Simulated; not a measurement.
A set of 12 reactions (hydrogen abstraction), with CCSD(T)/CBS values in kJ/mol:

```json
{"reaction": "`C[SiH2][TeH]` + `[OH]`• → `C[SiH2][Te]`• + H₂O", "ΔE": "-212.4"}
{"reaction": "`[NH2][AlH][Br]` + `F[C](F)F`• → `[NH2][Al][Br]`• + `FC(F)F`", "ΔE": "-103.4"}
{"reaction": "`CBS` + `F[C](F)F`• → `C[B]S`• + `FC(F)F`", "ΔE": "-21.4"}
{"reaction": "`C[SiH2][TeH]` + Cl• → `C[SiH2][Te]`• + HCl", "ΔE": "-133.4"}
{"reaction": "`O[SiH2][SiH3]` + H• → `O[SiH][SiH3]`• + H₂", "ΔE": "-65.0"}
{"reaction": "`[OH][GeH3]` + Cl• → `[O][GeH3]`• + HCl", "ΔE": "72.1"}
{"reaction": "`OB(Cl)Cl` + Cl• → `[O]B(Cl)Cl`• + HCl", "ΔE": "66.1"}
{"reaction": "`C[SiH2][TeH]` + `F[C](F)F`• → `C[SiH2][Te]`• + `FC(F)F`", "ΔE": "-161.7"}
{"reaction": "`O[SiH2][SiH3]` + F• → `O[SiH2][SiH2]`• + H–F", "ΔE": "-203.3"}
{"reaction": "`C[S][GeH3]` + `[CH3]`• → `C[S][GeH2]`• + CH₄", "ΔE": "-103.9"}
{"reaction": "`[OH][Ga]([F])[Cl]` + `[CH3]`• → `[O][Ga]([F])[Cl]`• + CH₄", "ΔE": "66.2"}
{"reaction": "`OB(Cl)Cl` + F• → `[O]B(Cl)Cl`• + H–F", "ΔE": "-79.3"}
```

Program: an electronic-structure code. Geometries: PBE0-D4/def2-TZVP. ΔE: electronic, gas phase. CCSD(T)/CBS adds triple-zeta CCSD(T) − MP2 to the extrapolated MP2 energy (def2 sets, frozen cores). This one scheme is used for every species, atoms too. DFT in def2-TZVPP. B3LYP here is the variant with VWN-RPA as its local correlation; programs differ in this. HSE06 is defined as in plane-wave codes. Open shells (•) are unrestricted, without spin–orbit coupling. Spin–orbit coupling would lower the free atoms: a little for Cl, F. def2 core potentials past Kr. For Br, Ga, Ge, Te outer-core shells are correlated without core-valence functions, so the limit isn't a true one: a few kJ/mol of doubt a bond, and 10 to 20 or more in all where bonds break to atoms. Scalar relativity is left out up to krypton. Each species was taken in one conformer, which may not be the lowest.

(1) Give the mean, mean absolute and largest difference (level minus CCSD(T)/CBS, kJ/mol) for: r2SCAN-D4, B3LYP-D4, r2SCANh-D4, HSE06-D4, CAM-B3LYP-D4, PBE0, HSE06, CAM-B3LYP, HF/def2-SVP, SCS-MP2/def2-TZVPP, CCSD/def2-TZVPP, MP2/def2-QZVPP, HF/CBS(def2), CCSD/CBS(def2). (Best estimate.)

The largest T1 diagnostic in the set is 0.019, for `[O]B(Cl)Cl`• (customary mark 0.045).

CCSD(T)/CBS is a level of theory with its own doubt, and the functionals carry their triple-zeta basis error, so these figures describe this set and don't rank the functionals.

## Answers

(1) The calculation gave: 
| level | mean | mean absolute | largest |
| --- | --- | --- | --- |
| r2SCAN-D4 | -5.7 | 11.6 | -29.4 |
| B3LYP-D4 | -3.8 | 10.2 | -18.0 |
| r2SCANh-D4 | -3.5 | 10.4 | -24.2 |
| HSE06-D4 | -4.0 | 7.6 | -17.4 |
| CAM-B3LYP-D4 | -1.0 | 6.3 | -14.1 |
| PBE0 | -4.3 | 7.7 | -17.8 |
| HSE06 | -4.6 | 7.7 | -18.0 |
| CAM-B3LYP | -1.6 | 6.5 | -14.6 |
| HF/def2-SVP | 20.6 | 37.1 | 116.1 |
| SCS-MP2/def2-TZVPP | 3.5 | 7.3 | 16.5 |
| CCSD/def2-TZVPP | 2.3 | 5.5 | 18.3 |
| MP2/def2-QZVPP | 1.2 | 12.5 | -22.7 |
| HF/CBS(def2) | 17.0 | 34.0 | 105.0 |
| CCSD/CBS(def2) | 1.2 | 2.3 | 6.7 |

Wall times of runs on species here (2 to 9 atoms): CCSD(T)/def2-SVP single point (26 runs), 0.1 to 19 s each on 2 to 4 threads; CAM-B3LYP-D4/def2-TZVPP single point (26 runs), 0.1 to 15 s each on 2 to 4 threads; HSE06-D4/def2-TZVPP single point (10 runs), 0.45 to 6.5 s each on 2 threads; CCSD(T)/def2-QZVPP single point (12 runs), 0.15 to 44 s each on 2 to 4 threads, plus one NVIDIA H100 GPU for 3 of the runs; CCSD(T)/def2-TZVPP single point (26 runs), 0.1 s to 2.4 min each on 2 to 4 threads, plus one NVIDIA H100 GPU for 4 of the runs; PBE0-D4/def2-TZVP vibrational analysis (26 runs), 0.15 s to 2.1 min each on 2 to 4 threads. They ran on various AMD EPYC, Arm Neoverse and Intel Xeon processors (where recorded). Some hosts and some GPUs were shared with other jobs. The program was a development build.
